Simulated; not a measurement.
The calculation used DFT PBE, scalar-relativistic, plane waves, PAW. All cells share a 420 eV cutoff and Γ-centred k meshes spaced about 0.3 Å⁻¹ or finer (0.25 for metals, 2π included). These runs have no spin polarisation.

Temperature and zero-point effects are left out.

Compare these two cells of WF4, each relaxed at this level.

1.

```xyz
10
Lattice="-3.6129 3.6129 5.5034 3.6129 -3.6129 5.5034 3.6129 3.6129 -5.5034" Properties=species:S:1:pos:R:3 pbc="T T T"
W     3.6129    0.0000    0.0000
W     0.0000    3.6129    0.0000
F    -0.9219    2.6910    6.8020
F    -0.9219    2.6910    4.2048
F     4.5349    0.9219   -1.2986
F     2.6910    0.9219    4.2048
F     4.5349    0.9219    1.2986
F     2.6910    0.9219    6.8020
F     0.9219    2.6910    1.2986
F     0.9219    2.6910   -1.2986
```

2.

```xyz
5
Lattice="4.6071 -3.0382 0.0000 4.6071 3.0382 0.0000 -3.9290 0.0000 4.6264" Properties=species:S:1:pos:R:3 pbc="T T T"
W     4.6071    3.0380    0.0000
F     1.7616   -1.7598    3.8712
F     3.5236   -1.7598    0.7551
F     4.0274    1.7599    1.1869
F     1.2578    1.7599    3.4394
```

**Question.** Which would you expect to be lower, and how large is the difference?

**Answer.** Cell 2 is lower, by 11 meV/atom. Cell 1 has space group I4/mcm (No. 140), 28.7 Å³/atom and a gap of 1.25 eV on its mesh; cell 2 has space group C2 (No. 5), 25.9 Å³/atom and a gap of 1.28 eV. In cell 1, around W lie 4 F at 1.84 Å; F is surrounded by 1 W at 1.84 Å. In cell 2, around W lie 4 F at 1.84 Å; F on its first site is surrounded by 1 W at 1.84 Å; F on its second site is surrounded by 1 W at 1.84 Å. Both come from trial cells of a structure search, whose lowest cell (P-1, 16.8 Å³/atom) lies 211 meV/atom below the lower of the two.

Weakly bound directions are ill-defined at this level, which has no dispersion term (I4/mcm, C2), and this can change margins and order among such cells. Spin–orbit coupling, which can matter for W, is left out. Kohn–Sham gaps at this level usually fall short of measured ones. Cells relaxed within their symmetry can be saddle points. Some candidate types were left out of the draw beforehand, so a known form may be missing.

Timing: 3 of the runs behind this (PBE cell relaxation; inputs of 5 to 10 atoms) needed 64 s to 2.9 min of wall time each, on 1 to 4 threads of Arm Neoverse N1. Launch command of the longest: `dft run input.yaml --threads 4 --pin off --max-ram 10240MiB --backend cpu --events-out ev --progress --plain --runs-dir out`. The hosts were shared, so the times are rough. The program was a development build.
